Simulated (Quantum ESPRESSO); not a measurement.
# Si2W: equation of state with PBE

Crystal: Si2W.

```xyz
3
Lattice="0.0000 2.8742 2.8742 2.8742 0.0000 2.8742 2.8742 2.8742 0.0000" Properties=species:S:1:pos:R:3 pbc="T T T"
Si    1.4371    1.4371    1.4371
Si    4.3113    4.3113    4.3113
W     0.0000    0.0000    0.0000
```

The cell was built by a generator and needn't be a form met in nature.

- Program: Quantum ESPRESSO 7.5
- Task: equation of state
- Functional: PBE
- Potentials or basis: SSSP 1.3 efficiency PBE
- Cutoff: 748 eV
- Density cutoff: 5987 eV
- k mesh: 8 × 8 × 8
- Occupations: fermi-dirac, width 0.05 eV
- Spin: no spin polarisation
- Mixing beta: 0.5
- Most SCF iterations: 120
- SCF threshold: 6e-10 Ry

| Property | Result |
| --- | --- |
| Equilibrium volume | 17.06 Å³/atom (rough: see the caveat) |
| Bulk modulus | 131 GPa (rough) |

Energy against volume, from the lowest point:
| volume (Å³/atom) | energy (meV/atom) |
| --- | --- |
| 14.879 | 146.15 |
| 15.196 | 101.91 |
| 15.513 | 66.91 |
| 15.829 | 40.07 |
| 16.146 | 20.32 |
| 16.462 | 7.07 |
| 16.779 | 0.00 |

All runs of the series together: 4.6 min on 1 thread of Arm Neoverse V2, with other jobs on the host.

Caveat: the minimum lies near or beyond the end of the volumes run. The run has no spin-orbit coupling, so splittings on W are missing.
